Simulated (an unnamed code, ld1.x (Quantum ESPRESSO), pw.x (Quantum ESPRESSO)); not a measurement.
## From atom to crystal: PAW potential for Pt (Z = 78)

* Element: platinum (Pt)
* Generator: ld1.x (Quantum ESPRESSO) 7.5
* Type: PAW
* Functional: PBEsol
* Relativity: scalar-relativistic
* Frozen core: [Kr] 4d10 4f14 5s2
* Valence charge: 16
* Reference configuration: 5p6 5d9 6s0 6p0 (charge +1)
* Partial waves: 6s (bound, empty): rcut 1.92, rcutus 2.04 bohr; 6s channel at 0.05 Ry: rcut 1.92, rcutus 2.04 bohr; 5p (bound): rcut 1.60, rcutus 2.00 bohr; 6p (bound, empty): rcut 1.60, rcutus 2.00 bohr; 5d (bound): rcut 1.60, rcutus 1.85 bohr; 5d channel at 0.75 Ry: rcut 1.60, rcutus 1.85 bohr
* Local potential: all-electron potential smoothed inside 1.95 bohr (lloc = -1)
* Core correction: Bessel-smoothed model core, default radius (core density twice the valence density)
* Augmentation charge: PSQ, radius 1.65 bohr

Atomic tests: cutoffs needed: 35 Ry and 55 Ry (the cutoffs (Ry, on a coarse ladder) from which the occupation-weighted sum of valence levels, in a spherical-Bessel basis at the reference potential, stays within 10 and 1 mRy of its value at 400 Ry); ghost test: ghost state, extra bound levels that the all-electron valence spectrum of the same l lacks: s at -62.4 eV; a true bound ghost makes a file unfit for plane-wave use (spherical-Bessel basis up to 400 Ry, 20 bohr box); configuration tests: test run stopped at test 4 of 7 (negative rho), 1 before it not solved.

Crystal test: diamond Pt in pw.x 7.5, no spin, 8³ k-points, Fermi–Dirac smearing 0.01 Ry, cutoffs 70/560 Ry. The lattice is a test structure that the element need not adopt, and mesh and smearing are coarse.

pw.x input:

```
&control
  calculation='scf', prefix='x', pseudo_dir='./', outdir='./tmp', tstress=.true., disk_io='none'
/
&system
  ibrav=0, nat=2, ntyp=1, ecutwfc=70, ecutrho=560, nbnd=26,
  occupations='smearing', smearing='fd', degauss=0.01
/
&electrons
  conv_thr=1e-09, mixing_beta=0.4, electron_maxstep=70
/
ATOMIC_SPECIES
Pt 1.0 Pt.UPF
CELL_PARAMETERS angstrom
  0.00000000 2.84530879 2.84530879
  2.84530879 0.00000000 2.84530879
  2.84530879 2.84530879 0.00000000
ATOMIC_POSITIONS crystal
Pt 0.0000 0.0000 0.0000
Pt 0.2500 0.2500 0.2500
K_POINTS automatic
8 8 8 0 0 0
```

```bash
pw.x < Pt.scf.in > Pt.scf.out
```

Task: How does the run end?

Result: Failed: no self-consistency to 1e-9 Ry within 70 iterations. Note: ghost state, extra bound levels that the all-electron valence spectrum of the same l lacks: s at -62.4 eV. A true bound ghost makes a file unfit for plane-wave use. Atomic configuration tests: test run stopped at test 4 of 7 (negative rho), 1 before it not solved. The log shows:

```
     unit-cell volume          =     310.8958 (a.u.)^3
     number of electrons       =        32.00
     number of Kohn-Sham states=           26
     kinetic-energy cutoff     =      70.0000  Ry
     charge density cutoff     =     560.0000  Ry
     scf convergence threshold =      1.0E-09
     Exchange-correlation= SLA  PW   PSX  PSC
     number of k points=    29  Fermi-Dirac smearing, width (Ry)=  0.0100
     iteration #  1     ecut=    70.00 Ry     beta= 0.40
     total energy              =   -1711.52000768 Ry
     estimated scf accuracy    <       2.16982904 Ry
     iteration #  2     ecut=    70.00 Ry     beta= 0.40
     total energy              =   -1712.67486367 Ry
     estimated scf accuracy    <       0.44543818 Ry
     iteration #  3     ecut=    70.00 Ry     beta= 0.40
     total energy              =   -1713.37886054 Ry
     estimated scf accuracy    <       6.61166612 Ry
     iteration #  4     ecut=    70.00 Ry     beta= 0.40
     negative rho (up, down):  1.481E-02 0.000E+00
     total energy              =   -1714.77346309 Ry
     estimated scf accuracy    <       7.69752027 Ry
     [... 62 iterations left out ...]
     iteration # 67     ecut=    70.00 Ry     beta= 0.40
     total energy              =   -1697.98054829 Ry
     estimated scf accuracy    <      29.77514564 Ry
     iteration # 68     ecut=    70.00 Ry     beta= 0.40
     total energy              =   -1698.73770594 Ry
     estimated scf accuracy    <      28.71511251 Ry
     iteration # 69     ecut=    70.00 Ry     beta= 0.40
     negative rho (up, down):  1.491E-01 0.000E+00
     total energy              =   -1707.59333778 Ry
     estimated scf accuracy    <      27.05921026 Ry
     iteration # 70     ecut=    70.00 Ry     beta= 0.40
     negative rho (up, down):  1.194E+00 0.000E+00
     total energy              =   -1730.25854339 Ry
     estimated scf accuracy    <      61.22500772 Ry
     convergence NOT achieved after  70 iterations: stopping
     Message from routine punch:
     Nothing written, as per user request (disk_io='none')
```
